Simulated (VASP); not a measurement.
# Se: optical spectrum of independent particles, by functional

Se, P3_121 (no. 152), 3 atoms in the cell.

| Functional | ε at zero frequency, electronic | Refractive index at 1064 nm | Direct gap on the mesh (eV) |
|---|---|---|---|
| PBE | 12.32 | – | 1.24 |
| HSE06 | 8.36 | 3.00 | 2.07 |
| DDH | 8.14 | 2.96 | 2.14 |
| HSE03 | 8.97 | 3.14 | 1.88 |

Limits: row 1: the 6×6×6 mesh is coarse for a spectrum: peaks stand apart that a denser mesh merges, and ε at zero frequency comes out too high; the pull between electron and hole is left out; row 1: the onset follows the functional's gap, which semilocal functionals usually make too small; ε and the spectrum are means over the tensor's diagonal, which can differ by direction here; rows 2, 3, 4: the 6×6×6 mesh is coarse for a spectrum: peaks stand apart that a denser mesh merges.

## Input of the first row

INCAR:
```
SYSTEM = Se
PREC = Accurate
ENCUT = 250
ISMEAR = 0
SIGMA = 0.02
EDIFF = 1E-7
LASPH = .True.
KPAR = 4
LWAVE = .True.
LCHARG = .False.
LOPTICS = .True.
ALGO = Normal
NBANDS = 29
NEDOS = 2000
CSHIFT = 0.1
GGA = PE
```

KPOINTS:
```
k-points
0
Gamma
  6 6 6
```

POSCAR:
```
Se
1.0
    4.3662000000      0.0000000000      0.0000000000
   -2.1831000000      3.7812401180      0.0000000000
    0.0000000000      0.0000000000      4.9536000000
Se
3
Direct
    0.7746000000      0.7746000000      0.0000000000
    0.0000000000      0.2254000000      0.6666666667
    0.2254000000      0.0000000000      0.3333333333
```

Commands:
```
cat potpaw_PBE.64/Se/POTCAR > POTCAR
mpirun -np 4 vasp_std > vasp.out
```

VASP 6.6.1 took 7.5 s on 4 cores (Intel Xeon Platinum 8375C @ 2.90GHz (Ice Lake)), a shared host.
